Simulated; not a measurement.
This input for zincblende-structured LaP was spoiled on purpose:

```yaml
crystal:
  lattice:
    - [0.0, 3.3163968422, 3.3163968422]
    - [3.3163968422, 0.0, 3.3163968422]
    - [3.3163968422, 3.3163968422, 0.0]
  atoms:
    - { symbol: La, position: [0.0, 0.0, 0.0] }
    - { symbol: P, position: [0.25, 0.25, 0.25] }
basis:
  ecutwfc: 500
  ecutrho_ratio: 4
kpoints:
  mp_grid: { grid: [1, 1, 1] }
hamiltonian:
  xc: r2scan
scf:
  occupations: { method: gaussian, width: 0.05 }
  max_iter: 50
output:
  forces: true
  stress: true
```

Launched as:
```sh
dft run input.yaml --threads 2 --pin off --max-ram 2662MiB --backend cpu --events-out ev --progress --plain --runs-dir out
```

What is wrong with it?

One k-point for a small cell. Against the sound input: kpoints.mp_grid.grid: [6, 6, 6] → [1, 1, 1] (the cap on iterations is only a precaution).

What the program printed:

```
SCF iter   1: F=—  HF=-7029.061227 eV  |F-HF|=—  |Δ(HF+E_count)|=         —  Δρ=2.21e-2  dr2=4.20e-1  dr2_τ=1.31e-2  ethr=1.77e-3  ⟨swp⟩=5.0  Hψ=66  notcnv=0
SCF iter   2: F=—  HF=-7029.064095 eV  |F-HF|=—  |Δ(HF+E_count)|=   2.87e-3  Δρ=1.02e-2  dr2=8.85e-2  dr2_τ=1.04e-3  ethr=1.77e-3  ⟨swp⟩=2.0  Hψ=24  notcnv=0
SCF iter   3: F=—  HF=-7029.090361 eV  |F-HF|=—  |Δ(HF+E_count)|=   2.63e-2  Δρ=7.27e-4  dr2=3.71e-4  dr2_τ=2.09e-5  ethr=5.53e-4  ⟨swp⟩=4.0  Hψ=27  notcnv=0
SCF iter   4: F=—  HF=-7029.090995 eV  |F-HF|=—  |Δ(HF+E_count)|=   6.35e-4  Δρ=2.79e-4  dr2=7.11e-5  dr2_τ=3.54e-6  ethr=2.32e-6  ⟨swp⟩=2.0  Hψ=21  notcnv=0
SCF iter   5: F=—  HF=-7029.091051 eV  |F-HF|=—  |Δ(HF+E_count)|=   5.62e-5  Δρ=1.51e-4  dr2=4.09e-5  dr2_τ=1.09e-6  ethr=4.44e-7  ⟨swp⟩=2.0  Hψ=20  notcnv=0
SCF iter   6: F=—  HF=-7029.091040 eV  |F-HF|=—  |Δ(HF+E_count)|=   1.14e-5  Δρ=3.59e-5  dr2=2.22e-6  dr2_τ=1.65e-8  ethr=2.56e-7  ⟨swp⟩=2.0  Hψ=15  notcnv=0
SCF iter   7: F=-7029.091040 eV  HF=-7029.091040 eV  |F-HF|=1.23e-8  |Δ(HF+E_count)|=   3.95e-7  Δρ=4.28e-6  dr2=8.95e-9  dr2_τ=4.93e-10  ethr=6.25e-10  ⟨swp⟩=4.0  Hψ=55  notcnv=0
```

```
SCF 1 converged in 7 iterations: F = -7029.091040 eV  dr2 = 8.95e-9
SCF converged after 7 iterations
Free energy (F): -7029.091040 eV
E sigma→0 (E₀):  -7029.091040 eV
Fermi energy:    6.202967 eV
--- Forces (eV/Å), atoms counted from 1 ---
  atom   1  La     0.00000000     0.00000000     0.00000000
  atom   2  P      0.00000000     0.00000000     0.00000000
--- Stress (GPa, compression-positive) ---
      -12.720779       0.000000       0.000000
        0.000000     -12.720779       0.000000
        0.000000       0.000000     -12.720779
  P = ⅓ Tr σ = -12.7208 GPa (-127.208 kbar)
```

The run converged all the same; its pressure of -13 GPa shows the fault against the sound run's. Its energy lies -1294 meV/atom from the sound one. It ran for 1.1 s on 2 threads of Arm Neoverse V2 (shared host), peak memory 0.47 GiB. The run before the change (r²SCAN, 500 eV, 6×6×6 mesh) gave:

| run | P (GPa) | gap on the mesh (eV) | cell moment (μB) | largest force component (eV/Å) |
| --- | --- | --- | --- | --- |
| sound | 0.0 | 1.77 | – | 0.000 |
| spoiled | -12.7 | 3.62 | – | 0.000 |

The start was a prototype's sites filled with these elements. The Crystallography Open Database lists the compound in space group Fm-3m (rock salt), so this is a trial structure.

Of that run: Kohn–Sham gaps of semilocal functionals lie under measured ones, often by a third or more.
